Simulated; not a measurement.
Level of theory: DFT PBE, scalar-relativistic, plane waves, PAW. All cells share a 420 eV cutoff and Γ-centred k meshes spaced about 0.3 Å⁻¹ or finer (0.25 for metals, 2π included). No spin polarisation in the final relaxations.

Temperature and zero-point effects are left out. All come from trial cells, and lower structures may exist.

**Question.** These unrelaxed guesses for Si4Se3 are each relaxed within their symmetry. Order them by the energy at which they end, lowest first.
A.

```
Si Se
1.0
     3.84000    0.00000    0.00000
     0.00000    3.84000    0.00000
     0.00000    0.00000   21.50000
Si Se
8 6
Direct
  0.50000 0.50000 0.80700
  0.50000 0.00000 0.74370
  0.00000 0.50000 0.18560
  0.50000 0.00000 0.05910
  0.50000 0.50000 0.12230
  0.00000 0.50000 0.40140
  0.50000 0.00000 0.52790
  0.00000 0.00000 0.46470
  0.00000 0.50000 0.86600
  0.00000 0.00000 0.68470
  0.00000 0.00000 0.24470
  0.00000 0.00000 0.00000
  0.50000 0.50000 0.34230
  0.50000 0.50000 0.58700
```

B.

```
Si Se
1.0
     1.85000    1.06810   11.70000
    -1.85000    1.06810   11.70000
     0.00000   -2.13620   11.70000
Si Se
4 3
Direct
  0.14290 0.14290 0.14290
  0.85710 0.85710 0.85710
  0.28570 0.28570 0.28570
  0.71430 0.71430 0.71430
  0.57140 0.57140 0.57140
  0.42860 0.42860 0.42860
  0.00000 0.00000 0.00000
```

C.

```
Si Se
1.0
    -3.60175    3.60175    3.46141
     3.60175   -3.60175    3.46141
     3.60175    3.60175   -3.46141
Si Se
4 3
Cartesian
  -1.8171 3.6018 2.3294
  1.8171 3.6018 2.3294
  3.6018 -1.8171 2.3294
  3.6018 1.8171 2.3294
  0.0000 3.6018 1.8526
  3.6018 0.0000 1.8526
  0.0000 0.0000 5.0901
```

**Answer.** A (ends in Pmm2, 0 meV/atom), B (ends in R-3m, 236 meV/atom), C (ends in I4mm, 0.34 eV/atom).

No dispersion correction is applied, so the spacing and binding between layers, chains or molecules are poorly described (Pmm2, R-3m), and this can change margins and order among such cells. Cells relaxed within their symmetry can be saddle points. Some candidate types were left out of the draw beforehand, so a known form may be missing.

Run times: 6 of the runs behind this (PBE cell relaxation; inputs of 7 to 14 atoms) took 84 s to 36 min of wall time each (median 4.2 min), on one thread of Intel Xeon at 2.5 GHz (Skylake/Cascade Lake). Launch command: `dft run input.yaml --threads 1 --pin off --max-ram 2560MiB --backend cpu --events-out ev --progress --plain --runs-dir out`. The hosts were shared, and the program was a development build.
